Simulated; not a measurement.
Input

```yaml
crystal:
  lattice:
    - [-2.4147147952, 2.4147147952, 2.4147147952]
    - [2.4147147952, -2.4147147952, 2.4147147952]
    - [2.4147147952, 2.4147147952, -2.4147147952]
  atoms:
    - { symbol: Sr, position: [0.0, 0.0, 0.0] }
hamiltonian:
  xc: r2scan0
  pseudopotentials:
    kind: paw
    paw:
      Sr: "pseudopotentials/Sr.paw"
basis:
  ecutwfc: 500
  fft_grid_basis: typed
kpoints:
  mp_grid: { grid: [5, 5, 5], shift: [0, 0, 0] }
magnetization:
  spin_polarized: false
scf:
  occupations: { method: fermi_dirac, width: 0.1 }
```

Output

```
Engine: dft, aarch64-unknown-linux-gnu
Pseudopotentials: kind: paw
Pseudopotential: Sr, paw, valence charge 10, recommended cutoff 500 eV (meta_gga) 
Functional definition: r2SCAN0
  parameter a = 0.25
  parameter k0 = 0.174
  parameter k1 = 0.065
  parameter a1 = 4.9479
  exchange = (1 - a)*r2scan_x(k0 = k0, k1 = k1, a1 = a1) + a*exact_x
  correlation = r2scan_c
Crystal: 1 atoms, lattice volume = 56.319 Å³
Basis set: ecut = 500 eV, 1433 PW (Γ), exchange–correlation on 128×128×128 points (64 copies of the dense FFT grid, shifted against one another)
Bands: 9, of which v1, the nominal top of the filled ones, is band 5 counted from 1 (4 counted from 0)
Symmetry: 48 space group operations
Space group: Im-3m (ITA 229), of the structure as read, at distance tolerance 3.8e-5 Å
k-points: 10 of 125
Non-local potential: Sr, projectors of the file, l = 0: 3, l = 1: 2, l = 2: 2
PAW form: soft (Blöchl's): semilocal exchange-correlation on the pseudo side does not see the compensation charge
PAW frozen core: Sr, regenerated for the run's functional, and the local potential with it (the file was generated under x = pbe(κ = 0.804, μ = 0.2195149727645171), c = pbe(β = 0.06672455060314922))
PAW one-centre angular grid: Sr, 302 points (default); XC on 160 Gauss nodes
Initial density: superposition of atomic densities (neutral atoms: chi_scale 0, normalization atom), corrected by the library's trained network
Initial wavefunctions: pseudopotential atomic-orbital guess
Functional: x = r2scan, c = r2scan; τ floored in thin density (d = 2e-4 eV/Å³), warm-up for x = 0.75 r2scan + 0.25 exact, c = r2scan; τ floored in thin density (d = 2e-4 eV/Å³)
SCF iter   1: F=—  HF=-3555.101549 eV  |F-HF|=—  |Δ(HF+E_count)|=         —  Δρ=2.51e-3  dr2=3.15e-3  dr2_τ=1.57e-3  ethr=1.77e-3  ⟨swp⟩=10.5  Hψ=544  notcnv=0
SCF iter   2: F=—  HF=-3555.124767 eV  |F-HF|=—  |Δ(HF+E_count)|=   2.32e-2  Δρ=1.41e-3  dr2=6.34e-4  dr2_τ=1.26e-4  ethr=3.15e-5  ⟨swp⟩=3.4  Hψ=240  notcnv=0
iter 3 solved again at ethr=2.88e-7 eV; its pass at ethr=6.34e-6 eV (dr2=2.88e-5 eV) is discarded
SCF iter   3: F=—  HF=-3555.125292 eV  |F-HF|=—  |Δ(HF+E_count)|=   5.25e-4  Δρ=3.15e-4  dr2=2.90e-5  dr2_τ=7.87e-6  ethr=2.88e-7  ⟨swp⟩=2.5  Hψ=341  notcnv=0
SCF iter   4: F=—  HF=-3555.125331 eV  |F-HF|=—  |Δ(HF+E_count)|=   3.90e-5  Δρ=4.86e-5  dr2=7.64e-7  dr2_τ=7.44e-8  ethr=2.88e-7  ⟨swp⟩=3.0  Hψ=168  notcnv=0
SCF iter   5: F=—  HF=-3555.125332 eV  |F-HF|=—  |Δ(HF+E_count)|=   1.20e-6  Δρ=7.27e-6  dr2=1.35e-8  dr2_τ=1.08e-8  ethr=7.64e-9  ⟨swp⟩=3.6  Hψ=205  notcnv=0
SCF iter   6: F=-3555.125332 eV  HF=-3555.125332 eV  |F-HF|=2.28e-10  |Δ(HF+E_count)|=   2.50e-8  Δρ=8.91e-7  dr2=3.65e-10  dr2_τ=2.22e-10  ethr=1.35e-10  ⟨swp⟩=3.7  Hψ=202  notcnv=0
SCF 1 converged in 6 iterations: F = -3555.125332 eV  dr2 = 3.65e-10
Initial density: handed on by an earlier stage of this run
Initial wavefunctions: those handed on with the density
Functional: x = 0.75 r2scan + 0.25 exact, c = r2scan; τ floored in thin density (d = 2e-4 eV/Å³)
Frozen-core exchange: fock
iter 1 solved again at ethr=3.80e-6 eV; its pass at ethr=1.00e-1 eV (dr2=3.80e-4 eV) is discarded
SCF iter   1: F=—  HF=-3554.823755 eV  |F-HF|=—  |Δ(HF+E_count)|=         —  Δρ=8.21e-4  dr2=1.50e-3  dr2_τ=1.11e-4  ethr=3.80e-6  ⟨swp⟩=6.4  Hψ=560  notcnv=0
SCF iter   2: F=—  HF=-3554.827756 eV  |F-HF|=—  |Δ(HF+E_count)|=   4.00e-3  Δρ=5.70e-4  dr2=2.62e-4  dr2_τ=2.26e-5  ethr=3.80e-6  ⟨swp⟩=3.8  Hψ=210  notcnv=0
SCF iter   3: F=—  HF=-3554.828144 eV  |F-HF|=—  |Δ(HF+E_count)|=   3.89e-4  Δρ=2.81e-4  dr2=2.59e-5  dr2_τ=4.93e-6  ethr=1.88e-6  ⟨swp⟩=3.4  Hψ=200  notcnv=0
SCF iter   4: F=-3554.828151 eV  HF=-3554.828150 eV  |F-HF|=2.89e-7  |Δ(HF+E_count)|=   5.85e-6  Δρ=3.83e-5  dr2=6.18e-7  dr2_τ=1.30e-7  ethr=2.56e-7  ⟨swp⟩=3.1  Hψ=177  notcnv=0
SCF 2 stopped early in 4 iterations: F = -3554.828151 eV  dr2 = 6.18e-7
hybrid outer 1: dexx = +6.039e-3 eV, tail = 2.83e-6 eV
Frozen-core exchange: fock
SCF iter   1: F=—  HF=-3554.828154 eV  |F-HF|=—  |Δ(HF+E_count)|=         —  Δρ=2.25e-5  dr2=9.30e-8  dr2_τ=8.92e-8  ethr=1.42e-7  ⟨swp⟩=5.9  Hψ=297  notcnv=0
SCF iter   2: F=-3554.828154 eV  HF=-3554.828154 eV  |F-HF|=1.28e-8  |Δ(HF+E_count)|=  3.51e-10  Δρ=1.14e-5  dr2=2.41e-8  dr2_τ=2.35e-9  ethr=9.04e-10  ⟨swp⟩=3.5  Hψ=205  notcnv=0  defer=1
SCF 3 converged in 2 iterations: F = -3554.828154 eV  dr2 = 2.41e-8
hybrid outer 2: dexx = +5.451e-8 eV, tail = 6.21e-8 eV, Δε = 8.14e-4 eV (about 1.49e-4 eV left of the loop's levels)
hybrid SCF converged: 2 outer / 6 inner (+6 warm-up), last move |dexx| = 5.45e-8 eV, tail = 6.21e-8 eV
Stability not checked: this state was not tested for a lower state beside it, because the functional holds exact exchange (a hybrid, or Hartree-Fock), whose exchange loop this test does not read (fock_operator; see scf.lower_state_search)
Free energy (F): -3554.828154 eV
Frozen-core exchange: fock
Harris-Foulkes:  -3554.828154 eV  (|F-HF|=1.28e-8)
Internal energy: -3554.799456 eV  (E = F + TS)
E sigma→0 (E₀):  -3554.813805 eV
Entropy (-TS):   -0.028698 eV (-28.698 meV/atom)
Fermi energy:    5.051808 eV
--- Per-component energies (eV) ---
  E_band       = -162.388940
  E_kinetic    = 241.259082
  E_local      = -775.197252  (includes V_loc(G=0)·N_el)
  E_nonlocal   = 202.040303
  E_hartree    = 196.364158
  E_xc         = -124.522315
  E_vxc        = -132.483063  (∫ρ·V_xc dr)
  E_exx        = -26.490262  (= α·E_x^exact, valence–valence)
  E_paw        = -2725.262398  (= ΣΔE_a)
  E_vpaw       = -43.876644  (= ΣTr[D̂ρ^β])
  E_aug_tail   = -0.000001  (compensation charges beyond the density's cutoff)
  E_vtau       = 6.119414  (kinetic-family band-sum trace: ∫τ·v_τ [+ j·A + Jᵃ·Aᵃ] dr)
  E_ewald      = -542.545144
  E_core_change = -0.445627  (= ΣΔE_core)
  E_smearing   = -0.028698  (= −TS)
  E_closure    = -0.000000  (closes the sum)
  Σ components = -3554.828154   (vs F -3554.828154, Δ=0.00e0)
--- Band table (eV; the first three rows and the last of 10) ---
  k-point 0: bands = ["-35.9151", "-16.0800", "-16.0800", "-16.0800", "0.0991", "8.5112", "8.5112"]
  k-point 1: bands = ["-35.9096", "-16.1542", "-16.1030", "-16.0802", "0.8918", "7.7129", "7.9378"]
  k-point 2: bands = ["-35.9009", "-16.2686", "-16.1407", "-16.0810", "2.8766", "5.8665", "7.2664"]
  k-point 9: bands = ["-35.8900", "-16.2232", "-16.2093", "-16.2093", "4.6632", "5.6618", "8.7220"]
  guard bands above this table: 2 of the run's 9 bands. The solve was not asked for them (output.publish_guard_bands: true or output.eigenvalues: true publishes all)
```

Command:

```sh
dft run input.yaml --threads 4 --pin off --max-ram 8192MiB --backend cpu --events-out ev --progress --plain --runs-dir out
```

On 4 threads of Arm Neoverse V1 (shared host) this took about 4.3 s of wall time and 13 s of CPU time, with 0.94 GiB at the peak.
